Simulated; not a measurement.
An input and the part of its output that reports the observables at the nuclei.

The cell is an entry of the Crystallography Open Database (COD), relaxed with PBE at fixed cell and then changed (volume scaled by 1.02, ions relaxed).

```yaml
crystal:
  lattice:
    - [5.8172726386, 0.0, 0.0]
    - [0.0, 6.2380409311, 0.0]
    - [0.0, 0.0, 2.9332985757]
  atoms:
    - { symbol: Ge, position: [0.1657019076, 0.6280627446, 0.0] }
    - { symbol: Ge, position: [0.8342980924, 0.3719372554, 0.0] }
    - { symbol: Ge, position: [0.3342980924, 0.1280627446, 0.5] }
    - { symbol: Ge, position: [0.6657019076, 0.8719372554, 0.5] }
    - { symbol: Pt, position: [0.0, 0.0, 0.0] }
    - { symbol: Pt, position: [0.5, 0.5, 0.5] }
kpoints:
  mp_grid: { grid: [8, 8, 16] }
scf:
  occupations: { method: fermi_dirac, width: 0.05 }
hamiltonian:
  xc: pbe
  pseudopotentials: { kind: paw }
output:
  forces: true
  stress: true
  populations: true
  efg: { quadrupole_moments_barn: { Ge: -0.196 }, contact_densities: true }
relax:
  f_tol: 0.02
  max_steps: 60
```

```sh
dft run input.yaml --threads 1 --pin off --max-ram 3072MiB --backend cpu --events-out ev --progress --plain --runs-dir out
```

The run relaxes the ions first, and the block belongs to the relaxed positions.

Of the output, the block on the nuclei alone is shown; the set-up, the SCF iterations, energies, forces and stress are cut. One atom of each set with nearly equal values is shown.

```
--- PAW observables at the nuclei: V_zz in 10²¹ V/m², potentials from the cell's mean, atoms counted from 1 ---
  atom   1  Ge V_zz =    +9.304521   η = 0.6777   by run symmetry: allowed   C_q = -44.0965 MHz
            electrostatic potential = -4328.710107 V   contact ρ = 210262.962091 e/Å³
  atom   5  Pt V_zz =   +14.173352   η = 0.3974   by run symmetry: allowed
            electrostatic potential = -16116.918590 V   contact ρ = 12084552.950084 e/Å³
```

The relaxation (2 steps) took 36 s of wall time (36 s of CPU time) and 1.4 GiB at its peak, on 1 thread of AMD EPYC 9R45 (Zen 5) (x86_64; 16 cores open to the job, memory cap 3.0 GiB, no GPU), a shared host with a load of 0.2 a core.

The run finds no gap above 0.1 eV (a metal, or nearly one), so the gradients can move by 10 % or more with the k-mesh. Spin–orbit coupling is left out, which by the program's warning shifts gradients at and beside heavy atoms such as Pt by some per cent, and by up to a factor of two.
